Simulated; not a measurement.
# Co in Ru(0001), 2x2: scattering by a point defect, part 2 of 3

Wanted: the reflection from a plane of defects, Co in Ru(0001), 2x2, and the resistivity it implies.

unnamed code; plane-wave DFT, PBE, PAW files, collinear spin; ballistic transport by layer matching (Landauer), zero bias; PAW set soft_1 (the session's first sound run).

So far: Starting point; Transmission at ideal sites.

## Step 2: Transmission at ideal sites (continued)

ELF in the ca plane at fractional y = 0.333, with atoms of Ru and Co within 0.2 Å of it. It is the smooth field of the valence electrons, not physical close to the nuclei.

Ten even steps from '0' (0.19) to '9' (0.75), each cell a mean:
```
11111014310111111024300111110034201111110134
11111013310111111024311101011134201111110133
24421111111134421111111134311111111244211111
57762111111267751111121477731211111577621111
66662121121375651121221475741221211665721211
57752110111267741110111377631110111577621111
13321111111124311111111134211111111134211111
11111014310111111024301111110134201111110133
11111013310111111024300100010034201111110133
24421111111134421111111000001111111244211111
57762111111267751111110036300111111577621111
66662121121375651121220069500221211665721211
57752110111267741111110035200111111577621111
13321111111124311112101000001012111134211111
```
Columns run along c (16.0 Å, from fractional 0.27 to 0.73 of the cell), rows up along a (5.4 Å). Atoms in or near the plane, at fractional coordinates: Ru at (0.28, 0.17), Ru at (0.28, 0.67), Ru at (0.41, 0.17), Ru at (0.41, 0.67), Co at (0.53, 0.17), Ru at (0.53, 0.67), Ru at (0.66, 0.17), Ru at (0.66, 0.67).

Electrostatic potential energy in the ca plane at fractional y = 0.333, with atoms of Ru and Co within 0.2 Å of it. With pseudopotentials it is smooth inside the atoms' cores, unlike the true potential.

Ten even steps from '0' (-70 eV) to '9' (24 eV), each cell a mean:
```
99999986689999999976799999999876799999999866
99999986689999999976799999999876799999999866
86579998899975689998899865689988999865799988
41038999999730158999999620269999998410379999
30027999999610038999999500059999998300279999
51148999999831159999999621279999998511489999
86689998899986789998899976799988999866899988
99999986689999999976799999999876799999999866
99999986689999999976799999999876799999999866
86579998899975689998899977799988999865799988
41038999999730158999999755579999998410379999
30027999999610038999999655579999998300279999
51148999999831259999999755589999998511489999
86689998899986789998899987899988999866899988
```
Columns run along c (16.0 Å, from fractional 0.27 to 0.73 of the cell; values clipped at the 3rd and 97th percentile), rows up along a (5.4 Å). Atoms in or near the plane, at fractional coordinates: Ru at (0.28, 0.17), Ru at (0.28, 0.67), Ru at (0.41, 0.17), Ru at (0.41, 0.67), Co at (0.53, 0.17), Ru at (0.53, 0.67), Ru at (0.66, 0.17), Ru at (0.66, 0.67).

Nearest the Fermi level spin up passes 5.19 of 5.93 channels of the lower lead and spin down 5.19 of 5.93.

## Step 3: Resistance at ideal sites

This step: plane-wave DFT, PBE, PAW files, collinear spin; ballistic transport by layer matching (Landauer), zero bias; area resistance of the defect plane and resistivity an atomic per cent; PAW set soft_1.

This step gave:

| Property | Result |
| --- | --- |
| area resistance | 0.08326 fΩ m² |
| T over the leads' mean channel count | 0.8692 |
| spin asymmetry γ | 4.95e-5 (R down - R up) / (R down + R up) |
| resistivity per at.% scaled from this dense plane, with the factor 3/4 for isotropic scattering | 1.167 µΩ cm |

Averaged over the energies near the Fermi level, 86.9 % of the channels pass, which makes 0.0833 fΩ m².

By hand, with means over the energies near the Fermi level: RA per spin = A (h/e²)(1/T − ½[1/N₁ + 1/N₂]); spin up: 25.36×10⁻²⁰ m² × 25 813 Ω × (1/5.143 − ½[1/5.917 + 1/5.917]) = 0.167 fΩ m²; spin down: 25.36×10⁻²⁰ m² × 25 813 Ω × (1/5.143 − ½[1/5.917 + 1/5.917]) = 0.167 fΩ m². The spins conduct in parallel, so 1/RA = 1/0.167 + 1/0.167 and RA = 0.0833 fΩ m²; γ = (0.167 − 0.167)/(0.167 + 0.167) = 0.

## Step 4: Relaxing the neighbours

The neighbours of the defect are let go while the lead's layers stay on their sites, since a lead must repeat to 0.01 Å.

This step: plane-wave DFT, PBE, PAW files, collinear spin; relaxation with the lead's layers held; PAW set soft_1.

Contents of input.yaml:

```yaml
crystal:
  lattice:
    - [5.4116, 0.0, 0.0]
    - [-2.7058, 4.6865830751, 0.0]
    - [0.0, 0.0, 34.2552]
  atoms:
    - { symbol: Ru, position: [0.1666666667, 0.3333333333, 0.03125] }
    - { symbol: Ru, position: [0.1666666667, 0.8333333333, 0.03125] }
    - { symbol: Ru, position: [0.6666666667, 0.3333333333, 0.03125] }
    - { symbol: Ru, position: [0.6666666667, 0.8333333333, 0.03125] }
    - { symbol: Ru, position: [0.3333333333, 0.1666666667, 0.09375] }
    - { symbol: Ru, position: [0.3333333333, 0.6666666667, 0.09375] }
    - { symbol: Ru, position: [0.8333333333, 0.1666666667, 0.09375] }
    - { symbol: Ru, position: [0.8333333333, 0.6666666667, 0.09375] }
    - { symbol: Ru, position: [0.1666666667, 0.3333333333, 0.15625] }
    - { symbol: Ru, position: [0.1666666667, 0.8333333333, 0.15625] }
    - { symbol: Ru, position: [0.6666666667, 0.3333333333, 0.15625] }
    - { symbol: Ru, position: [0.6666666667, 0.8333333333, 0.15625] }
    - { symbol: Ru, position: [0.3333333333, 0.1666666667, 0.21875] }
    - { symbol: Ru, position: [0.3333333333, 0.6666666667, 0.21875] }
    - { symbol: Ru, position: [0.8333333333, 0.1666666667, 0.21875] }
    - { symbol: Ru, position: [0.8333333333, 0.6666666667, 0.21875] }
    - { symbol: Ru, position: [0.1666666667, 0.3333333333, 0.28125] }
    - { symbol: Ru, position: [0.1666666667, 0.8333333333, 0.28125] }
    - { symbol: Ru, position: [0.6666666667, 0.3333333333, 0.28125] }
    - { symbol: Ru, position: [0.6666666667, 0.8333333333, 0.28125] }
    - { symbol: Ru, position: [0.3333333333, 0.1666666667, 0.34375] }
    - { symbol: Ru, position: [0.3333333333, 0.6666666667, 0.34375] }
    - { symbol: Ru, position: [0.8333333333, 0.1666666667, 0.34375] }
    - { symbol: Ru, position: [0.8333333333, 0.6666666667, 0.34375] }
    - { symbol: Ru, position: [0.1666666667, 0.3333333333, 0.40625] }
    - { symbol: Ru, position: [0.1666666667, 0.8333333333, 0.40625] }
    - { symbol: Ru, position: [0.6666666667, 0.3333333333, 0.40625] }
    - { symbol: Ru, position: [0.6666666667, 0.8333333333, 0.40625] }
    - { symbol: Ru, position: [0.3333333333, 0.1666666667, 0.46875] }
    - { symbol: Ru, position: [0.3333333333, 0.6666666667, 0.46875] }
    - { symbol: Ru, position: [0.8333333333, 0.1666666667, 0.46875] }
    - { symbol: Ru, position: [0.8333333333, 0.6666666667, 0.46875] }
    - { symbol: Co, position: [0.1666666667, 0.3333333333, 0.53125], spin: 2.0 }
    - { symbol: Ru, position: [0.1666666667, 0.8333333333, 0.53125] }
    - { symbol: Ru, position: [0.6666666667, 0.3333333333, 0.53125] }
    - { symbol: Ru, position: [0.6666666667, 0.8333333333, 0.53125] }
    - { symbol: Ru, position: [0.3333333333, 0.1666666667, 0.59375] }
    - { symbol: Ru, position: [0.3333333333, 0.6666666667, 0.59375] }
    - { symbol: Ru, position: [0.8333333333, 0.1666666667, 0.59375] }
    - { symbol: Ru, position: [0.8333333333, 0.6666666667, 0.59375] }
    - { symbol: Ru, position: [0.1666666667, 0.3333333333, 0.65625] }
    - { symbol: Ru, position: [0.1666666667, 0.8333333333, 0.65625] }
    - { symbol: Ru, position: [0.6666666667, 0.3333333333, 0.65625] }
    - { symbol: Ru, position: [0.6666666667, 0.8333333333, 0.65625] }
    - { symbol: Ru, position: [0.3333333333, 0.1666666667, 0.71875] }
    - { symbol: Ru, position: [0.3333333333, 0.6666666667, 0.71875] }
    - { symbol: Ru, position: [0.8333333333, 0.1666666667, 0.71875] }
    - { symbol: Ru, position: [0.8333333333, 0.6666666667, 0.71875] }
    - { symbol: Ru, position: [0.1666666667, 0.3333333333, 0.78125] }
    - { symbol: Ru, position: [0.1666666667, 0.8333333333, 0.78125] }
    - { symbol: Ru, position: [0.6666666667, 0.3333333333, 0.78125] }
    - { symbol: Ru, position: [0.6666666667, 0.8333333333, 0.78125] }
    - { symbol: Ru, position: [0.3333333333, 0.1666666667, 0.84375] }
    - { symbol: Ru, position: [0.3333333333, 0.6666666667, 0.84375] }
    - { symbol: Ru, position: [0.8333333333, 0.1666666667, 0.84375] }
    - { symbol: Ru, position: [0.8333333333, 0.6666666667, 0.84375] }
    - { symbol: Ru, position: [0.1666666667, 0.3333333333, 0.90625] }
    - { symbol: Ru, position: [0.1666666667, 0.8333333333, 0.90625] }
    - { symbol: Ru, position: [0.6666666667, 0.3333333333, 0.90625] }
    - { symbol: Ru, position: [0.6666666667, 0.8333333333, 0.90625] }
    - { symbol: Ru, position: [0.3333333333, 0.1666666667, 0.96875] }
    - { symbol: Ru, position: [0.3333333333, 0.6666666667, 0.96875] }
    - { symbol: Ru, position: [0.8333333333, 0.1666666667, 0.96875] }
    - { symbol: Ru, position: [0.8333333333, 0.6666666667, 0.96875] }
magnetization:
  spin_polarized: true
kpoints:
  mp_grid: { grid: [5, 5, 1] }
hamiltonian:
  xc: pbe
  pseudopotentials: { kind: paw, paw: { folder: soft_1 } }
scf:
  occupations: { method: fermi_dirac, width: 0.1 }
relax:
  f_tol: 0.03
  max_steps: 40
  constraints:
    - { sites: [0, 1, 2, 3, 4, 5, 6, 7, 8, 9, 10, 11, 12, 13, 14, 15, 16, 17, 18, 19, 44, 45, 46, 47, 48, 49, 50, 51, 52, 53, 54, 55, 56, 57, 58, 59, 60, 61, 62, 63] }
```

The run is started by

```
> dft run input.yaml --threads 4 --pin off --max-ram 15360MiB --backend cpu --events-out ev --progress --plain --runs-dir out
```

Numbers of over 12 decimals in the logs are rounded to 6 here.

Output:

```text
Warning: crystal.symmetry: narrowed to the stabiliser of the relax constraints — unitary ops 12 → 6; lowered at sites 20, 21, 22, 23, 44, 45, 46, 47 (the operations that carried what is held of a site onto what its image site leaves free; the constrained walk keeps no symmetry that its constraints do not admit)
[...]
Crystal: 64 atoms, lattice volume = 868.777 Å³
Basis set: ecut = 420 eV, 16909 PW (Γ), exchange–correlation on 80×80×480 points (8 copies of the dense FFT grid, shifted against one another)
Bands: 617, of which v1, the nominal top of the filled ones, is band 513 counted from 1 (512 counted from 0)
Symmetry: 6 space group operations
k-points: 5 of 25 (time reversal used)
[...]
Starting moments: Σ|m| = 2 μB on 1 of 64 sites
[...]
SCF iter   1: F=—  HF=-375524.632976 eV  |F-HF|=—  |Δ(HF+E_count)|=         —  Δρ=6.12e-2 (↑6.08e-2 ↓6.12e-2)  dr2=1.26e2  dr2_m=7.16e-2  M=1.607 μB ∫|m|=2.175 μB  β_m=0.30  ethr=3.10e-3  ⟨swp⟩=5.0  Hψ=19965  notcnv=0  defer=2
[...]
SCF iter  19: F=-375486.329816 eV  HF=-375486.329820 eV  |F-HF|=4.08e-6  |Δ(HF+E_count)|=   6.00e-7  Δρ=9.12e-6 (↑8.11e-6 ↓9.12e-6)  dr2=4.18e-6  dr2_m=4.85e-8  M=0.000 μB ∫|m|=0.003 μB  ethr=2.20e-9  ⟨swp⟩=1.1  Hψ=12501  notcnv=0
[...]
SCF 1 converged in 19 iterations: F = -375486.329816 eV  dr2 = 4.18e-6
[...]
relax step   1: F+E_penalty+E_count = -375486.32981618 eV  Δ(F+E_penalty+E_count) = +0.000e0 eV  max|allowed force component| = 3.027e-1 eV/Å  Δτ_max = 0.0000 Å  (19 SCF iters, dr2 threshold 2.25e-5 eV, accepted)
[...]
Starting moments: Σ|m| = 2 μB on 1 of 64 sites; this step starts from the density that it was given
[...]
iter 1 solved again at ethr=2.00e-5 eV; its pass at ethr=3.10e-3 eV (dr2=2.05e-1 eV) is discarded
[...]
SCF iter  15: F=-375486.360241 eV  HF=-375486.360242 eV  |F-HF|=1.60e-6  |Δ(HF+E_count)|=   1.53e-7  Δρ=4.97e-6 (↑4.97e-6 ↓4.84e-6)  dr2=1.67e-6  dr2_m=4.40e-11  M=0.000 μB ∫|m|=0.000 μB  ethr=3.32e-11  ⟨swp⟩=1.0  Hψ=13050  notcnv=0
the starting moments were not kept: the SCF closed with an absolute magnetisation of 7.2e-5 μB, where they sum to 2 μB in size (1 site). That is at most 0.1 of that sum. Measured as dr2_m measures the in/out step, that magnetisation stands 2.4e-9 eV from none, at or under the dr2_threshold of 5.7e-6 eV: it is no larger than a step whose dr2_m would equal this threshold.
SCF 2 converged in 15 iterations: F = -375486.360241 eV  dr2 = 1.67e-6
relax step   2: F+E_penalty+E_count = -375486.36024072 eV  Δ(F+E_penalty+E_count) = -3.042e-2 eV  max|allowed force component| = 1.003e-1 eV/Å  Δτ_max = 0.0350 Å  (15 SCF iters, dr2 threshold 5.73e-6 eV, accepted)
SCF iter   1: F=—  HF=-375486.362913 eV  |F-HF|=—  |Δ(HF+E_count)|=         —  Δρ=5.12e-4 (↑4.91e-4 ↓5.12e-4)  dr2=3.93e-2  dr2_m=6.24e-4  M=-0.000 μB ∫|m|=0.001 μB  β_m=0.65  ethr=1.99e-5  ⟨swp⟩=4.4  Hψ=13504  notcnv=0  defer=101
[...]
SCF iter  17: F=-375486.364379 eV  HF=-375486.364379 eV  |F-HF|=1.03e-8  |Δ(HF+E_count)|=   3.32e-9  Δρ=4.52e-7 (↑4.52e-7 ↓4.52e-7)  dr2=1.09e-8  dr2_m=1.89e-13  M=0.000 μB ∫|m|=0.000 μB  ethr=1.00e-12  ⟨swp⟩=1.0  Hψ=12908  notcnv=0
[...]
SCF 3 converged in 17 iterations: F = -375486.364379 eV  dr2 = 1.09e-8
relax step   3: F+E_penalty+E_count = -375486.36437883 eV  Δ(F+E_penalty+E_count) = -4.138e-3 eV  max|allowed force component| = 2.517e-2 eV/Å  Δτ_max = 0.0133 Å  (17 SCF iters, accepted)
SCF converged after 17 iterations
Magnetization: 0.0000 μB (512.5000 up, 512.5000 down)
Absolute magnetization: 0.0000 μB (∫|ρ↑−ρ↓|, with the PAW one-centre terms)
[...]
Per-site moments (μB) at R_I (Å): [(-1.7249856969468233e-9, 1.093251), (-2.1794671980758315e-9, 1.093251), (-2.1794675927879646e-9, 1.093251), (-2.1794672401887744e-9, 1.093251), (-5.5314064032097144e-9, 1.093251), (-5.53140629943591e-9, 1.093251), (-5.531406560549865e-9, 1.093251), (1.1697751492283692e-8, 1.093251), (1.3158654750554306e-8, 1.093251), (-2.269377775958007e-9, 1.093251), (-2.2693780827785257e-9, 1.0932 [...]
Free energy (F): -375486.364379 eV
[...]
Internal energy: -375484.236299 eV  (E = F + TS)
E sigma→0 (E₀):  -375485.300339 eV
Entropy (-TS):   -2.128080 eV (-33.251 meV/atom)
Fermi energy:    23.217078 eV
[...]
--- Forces (eV/Å), atoms counted from 1 ---
  atom   1  Ru     0.00000000     0.00000000    -0.00023074
  atom   2  Ru     0.00090347     0.00052162    -0.00135004
  atom   3  Ru     0.00000000    -0.00104324    -0.00135004
  atom   4  Ru    -0.00090347     0.00052162    -0.00135004
  atom   5  Ru     0.00316815    -0.00182913    -0.00521893
  atom   6  Ru     0.00000000     0.00365826    -0.00521893
  atom   7  Ru    -0.00316815    -0.00182913    -0.00521893
  atom   8  Ru     0.00000000    -0.00000000     0.00205780
  atom   9  Ru     0.00000000     0.00000000     0.02374830
  atom  10  Ru    -0.00087870    -0.00050732     0.00276027
  atom  11  Ru     0.00000000     0.00101463     0.00276027
  atom  12  Ru     0.00087870    -0.00050732     0.00276027
  atom  13  Ru     0.00539258    -0.00311341     0.00462070
  atom  14  Ru     0.00000000     0.00622681     0.00462070
  atom  15  Ru    -0.00539258    -0.00311341     0.00462070
  atom  16  Ru     0.00000000    -0.00000000     0.03051763
  atom  17  Ru     0.00000000     0.00000000     0.10094624
  atom  18  Ru    -0.00196590    -0.00113501     0.06692330
  atom  19  Ru     0.00000000     0.00227003     0.06692330
  atom  20  Ru     0.00196590    -0.00113501     0.06692330
  atom  21  Ru    -0.00289364     0.00167064     0.00270758
  atom  22  Ru     0.00000000    -0.00334128     0.00270758
  atom  23  Ru     0.00289364     0.00167064     0.00270758
  atom  24  Ru     0.00000000    -0.00000000    -0.00506201
  atom  25  Ru     0.00000000     0.00000000    -0.01738985
  atom  26  Ru     0.00299351     0.00172831     0.00413090
  atom  27  Ru    -0.00000000    -0.00345661     0.00413090
  atom  28  Ru    -0.00299351     0.00172831     0.00413090
  atom  29  Ru    -0.00469519     0.00271077     0.00067265
  atom  30  Ru    -0.00000000    -0.00542154     0.00067265
  atom  31  Ru     0.00469519     0.00271077     0.00067265
  atom  32  Ru     0.00000000    -0.00000000    -0.01256747
  atom  33  Co     0.00000000     0.00000000     0.00270905
  atom  34  Ru     0.00030613     0.00017674    -0.00106624
  atom  35  Ru     0.00000000    -0.00035348    -0.00106624
  atom  36  Ru    -0.00030613     0.00017674    -0.00106624
  atom  37  Ru    -0.00489507     0.00282617     0.00076984
  atom  38  Ru     0.00000000    -0.00565234     0.00076984
  atom  39  Ru     0.00489507     0.00282617     0.00076984
  atom  40  Ru     0.00000000    -0.00000000     0.01848383
[...]
atom  53  Ru     0.00498198    -0.00287635     0.00715358
  atom  54  Ru     0.00000000     0.00575270     0.00715358
  atom  55  Ru    -0.00498198    -0.00287635     0.00715358
  atom  56  Ru     0.00000000    -0.00000000    -0.01008545
  atom  57  Ru     0.00000000     0.00000000    -0.01466334
  atom  58  Ru    -0.00088234    -0.00050942    -0.00102088
  atom  59  Ru     0.00000000     0.00101884    -0.00102088
  atom  60  Ru     0.00088234    -0.00050942    -0.00102088
  atom  61  Ru     0.00290258    -0.00167581     0.00344422
  atom  62  Ru     0.00000000     0.00335161     0.00344422
  atom  63  Ru    -0.00290258    -0.00167581     0.00344422
  atom  64  Ru     0.00000000    -0.00000000     0.00145288
  max |Σ_I F_I| component: 2.66e-6 eV/Å
--- Relaxed structure (3 steps of the walk, 3 accepted, 0 SCFs on fresh bases) ---
  F+E_penalty+E_count = -375486.36437883 eV   max|allowed force component| = 2.517e-2 eV/Å
  atoms:
    - { symbol: Ru, position: [0.166667, 0.333333, 0.03125] }
    - { symbol: Ru, position: [0.166667, 0.833333, 0.03125] }
    - { symbol: Ru, position: [0.666667, 0.333333, 0.03125] }
    - { symbol: Ru, position: [0.666667, 0.833333, 0.03125] }
    - { symbol: Ru, position: [0.333333, 0.166667, 0.093750] }
    - { symbol: Ru, position: [0.333333, 0.666667, 0.093750] }
    - { symbol: Ru, position: [0.833333, 0.166667, 0.093750] }
    - { symbol: Ru, position: [0.833333, 0.666667, 0.093750] }
    - { symbol: Ru, position: [0.166667, 0.333333, 0.15625] }
    - { symbol: Ru, position: [0.166667, 0.833333, 0.15625] }
    - { symbol: Ru, position: [0.666667, 0.333333, 0.15625] }
    - { symbol: Ru, position: [0.666667, 0.833333, 0.15625] }
    - { symbol: Ru, position: [0.333333, 0.166667, 0.218750] }
    - { symbol: Ru, position: [0.333333, 0.666667, 0.218750] }
    - { symbol: Ru, position: [0.833333, 0.166667, 0.218750] }
    - { symbol: Ru, position: [0.833333, 0.666667, 0.218750] }
    - { symbol: Ru, position: [0.166667, 0.333333, 0.28125] }
    - { symbol: Ru, position: [0.166667, 0.833333, 0.28125] }
    - { symbol: Ru, position: [0.666667, 0.333333, 0.28125] }
    - { symbol: Ru, position: [0.666667, 0.833333, 0.28125] }
    - { symbol: Ru, position: [0.333344, 0.166656, 0.343947] }
    - { symbol: Ru, position: [0.333344, 0.666687, 0.343947] }
    - { symbol: Ru, position: [0.833313, 0.166656, 0.343947] }
    - { symbol: Ru, position: [0.833333, 0.666667, 0.344253] }
    - { symbol: Ru, position: [0.166667, 0.333333, 0.406606] }
    - { symbol: Ru, position: [0.167874, 0.833937, 0.406813] }
    - { symbol: Ru, position: [0.666063, 0.332126, 0.406813] }
    - { symbol: Ru, position: [0.666063, 0.833937, 0.406813] }
    - { symbol: Ru, position: [0.331075, 0.168925, 0.469394] }
    - { symbol: Ru, position: [0.331075, 0.662151, 0.469394] }
    - { symbol: Ru, position: [0.837849, 0.168925, 0.469394] }
    - { symbol: Ru, position: [0.833333, 0.666667, 0.469101] }
    - { symbol: Co, position: [0.166667, 0.333333, 0.531355] }
    - { symbol: Ru, position: [0.166362, 0.833181, 0.531351] }
    - { symbol: Ru, position: [0.666819, 0.333638, 0.531351] }
    - { symbol: Ru, position: [0.666819, 0.833181, 0.531351] }
    - { symbol: Ru, position: [0.331092, 0.168908, 0.593300] }
    - { symbol: Ru, position: [0.331092, 0.662184, 0.593300] }
    - { symbol: Ru, position: [0.837816, 0.168908, 0.593300] }
    - { symbol: Ru, position: [0.833333, 0.666667, 0.593595] }
    - { symbol: Ru, position: [0.166667, 0.333333, 0.656062] }
[...]
- { symbol: Ru, position: [0.333333, 0.166667, 0.84375] }
    - { symbol: Ru, position: [0.333333, 0.666667, 0.84375] }
    - { symbol: Ru, position: [0.833333, 0.166667, 0.84375] }
    - { symbol: Ru, position: [0.833333, 0.666667, 0.84375] }
    - { symbol: Ru, position: [0.166667, 0.333333, 0.906250] }
    - { symbol: Ru, position: [0.166667, 0.833333, 0.906250] }
    - { symbol: Ru, position: [0.666667, 0.333333, 0.906250] }
    - { symbol: Ru, position: [0.666667, 0.833333, 0.906250] }
    - { symbol: Ru, position: [0.333333, 0.166667, 0.96875] }
    - { symbol: Ru, position: [0.333333, 0.666667, 0.96875] }
    - { symbol: Ru, position: [0.833333, 0.166667, 0.96875] }
    - { symbol: Ru, position: [0.833333, 0.666667, 0.96875] }
```

Wall time 11 min (4 threads of Intel Xeon 6975P-C (Granite Rapids), shared host); peak memory 9.5 GiB; 43 min of CPU time.

Relaxation path:

```tsv
step	energy less that of the first step (eV)	largest force component (eV/Å)
1	0.0000	0.3027
2	-0.0304	0.1003
3	-0.0346	0.0252
```

The atoms that moved most (Å):

```tsv
atom	dx	dy	dz	length
Ru31	0.018	0.011	0.022	0.031
Ru29	-0.018	0.011	0.022	0.031
Ru30	0.000	-0.021	0.022	0.031
Ru37	-0.018	0.011	-0.015	0.026
Ru38	0.000	-0.021	-0.015	0.026
Ru39	0.018	0.011	-0.015	0.026
Ru27	0.000	-0.006	0.019	0.020
Ru26	0.005	0.003	0.019	0.020
```

This step gave:

```
free energy             : -375486.3644 eV
energy at zero smearing : -375485.3003 eV
```

The largest force component on a free atom ends at 0.025 eV/Å, under the tolerance of 0.03, after 3 steps.

(Continued in part 3 of 3.)

[Logs are printed without paths, hosts, clocks, repeated set-up lines and the standing remarks that a program may print on its own settings, such as how far it seeks lower states.]

[Hosts, paths, dates, database ids (printed as entryN), source tags and the programs' standing remarks are cut or masked in the printed files.]
